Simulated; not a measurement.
# LaFeO3, relaxation

Input:

```yaml
crystal:
  lattice:
    - [4.04645163, 0.0, 0.0]
    - [0.0, 4.04645163, 0.0]
    - [0.0, 0.0, 4.04645163]
  atoms:
    - { symbol: Fe, position: [0.0, 0.0, 0.0], spin: 5.0 }
    - { symbol: O, position: [0.5, 0.0, 0.0] }
    - { symbol: O, position: [0.0, 0.5, 0.0] }
    - { symbol: O, position: [0.0, 0.0, 0.5] }
    - { symbol: La, position: [0.5, 0.5, 0.5] }
kpoints:
  mp_grid: { grid: [6, 6, 6], shift: [0, 0, 0] }
magnetization:
  spin_polarized: true
scf:
  occupations: { method: fermi_dirac, width: 0.0125 }
  lower_state_search: "off"
hamiltonian:
  pseudopotentials: { kind: paw }
  xc: pbe
  hubbard:
    projectors: all-electron-ortho-atomic
    sites: [{ species: Fe, l: d, u_eff: 5.5 }]
basis:
  ecutwfc: 420
  fft_grid_basis: typed
relax:
  max_steps: 40
  cell: { p_target: 0.0 }
  f_tol: 0.03
output:
  forces: true
  stress: true
  eigenvalues: true
  bader: true
  populations: true
  elf: true
  write_potential: true
  volumetric_format: npy
  dos:
    e_range: [-12, 8]
    de: 0.05
    projected: { site_lists: { Fe: [Fe], La: [La], O: [O] } }
  write_density: true
checkpoint:
  read: saved_state
```

Run with:

```bash
dft run input.yaml --threads 2 --pin off --max-ram 4096MiB --backend cpu --events-out ev --progress --plain --runs-dir out
```

Origin of the cell: a known structure type with other elements, at an estimated volume, so it need not be a known compound.

The saved state is a converged single point of the same cell, with its larger moments on Fe1 up.

Steps («new basis» is an SCF on plane waves selected anew at the same cell):

```tsv
step	ΔF (meV/atom)	max force component (eV/Å)	P (GPa)	volume (Å³)	SCF iterations	step was
1	0.0	0.000	-8.78	66.26	8	accepted
2	-24.0	0.000	0.53	62.37	7	accepted
3	-23.9	0.000	-0.05	62.58	4	accepted
4	-21.9	0.000	-0.31	62.58	7	new basis
5	-22.0	0.000	0.00	62.46	4	accepted
6	-22.0	0.000	-0.01	62.46	6	new basis
```

Step 1, with forces in eV/Å:

```xyz
5
Lattice="4.046 0.000 0.000 0.000 4.046 0.000 0.000 0.000 4.046" Properties=species:S:1:pos:R:3:forces:R:3 pbc="T T T" step=1
Fe    0.000    0.000    0.000    0.000    0.000    0.000
O     2.023    0.000    0.000    0.000    0.000    0.000
O     0.000    2.023    0.000    0.000    0.000    0.000
O     0.000    0.000    2.023    0.000    0.000    0.000
La    2.023    2.023    2.023    0.000    0.000    0.000
```

Step 2, with forces in eV/Å:

```xyz
5
Lattice="3.966 0.000 0.000 0.000 3.966 0.000 0.000 0.000 3.966" Properties=species:S:1:pos:R:3:forces:R:3 pbc="T T T" step=2
Fe    0.000    0.000    0.000    0.000    0.000    0.000
O     1.983    0.000    0.000    0.000    0.000    0.000
O     0.000    1.983    0.000    0.000    0.000    0.000
O     0.000    0.000    1.983    0.000    0.000    0.000
La    1.983    1.983    1.983    0.000    0.000    0.000
```

Step 4, with forces in eV/Å:

```xyz
5
Lattice="3.970 0.000 0.000 0.000 3.970 0.000 0.000 0.000 3.970" Properties=species:S:1:pos:R:3:forces:R:3 pbc="T T T" step=4
Fe    0.000    0.000    0.000    0.000    0.000    0.000
O     1.985    0.000    0.000    0.000    0.000    0.000
O     0.000    1.985    0.000    0.000    0.000    0.000
O     0.000    0.000    1.985    0.000    0.000    0.000
La    1.985    1.985    1.985    0.000    0.000    0.000
```

Step 6, with forces in eV/Å:

```xyz
5
Lattice="3.968 0.000 0.000 0.000 3.968 0.000 0.000 0.000 3.968" Properties=species:S:1:pos:R:3:forces:R:3 pbc="T T T" step=6
Fe    0.000    0.000    0.000    0.000    0.000    0.000
O     1.984    0.000    0.000    0.000    0.000    0.000
O     0.000    1.984    0.000    0.000    0.000    0.000
O     0.000    0.000    1.984    0.000    0.000    0.000
La    1.984    1.984    1.984    0.000    0.000    0.000
```

| Quantity | Value |
| --- | --- |
| Free energy lowered by | 22.0 meV/atom |
| Volume change | -5.72 % |
| Final pressure | -0.01 GPa |
| Relaxation steps listed | 6 |
| Site moments at the end (small spheres, which read low) | Fe1 +4.0 μB |
| Total moment | 5.00 μB |

Caveats: no spin-orbit coupling, though heavy elements are present; the magnetic state was chosen at the start cell and may not be the lowest after relaxing; the relaxation held the start's symmetry, so the end may be a saddle point.

It ran for 33 s of wall time on 2 CPU thread(s) of a shared host, from a saved density.
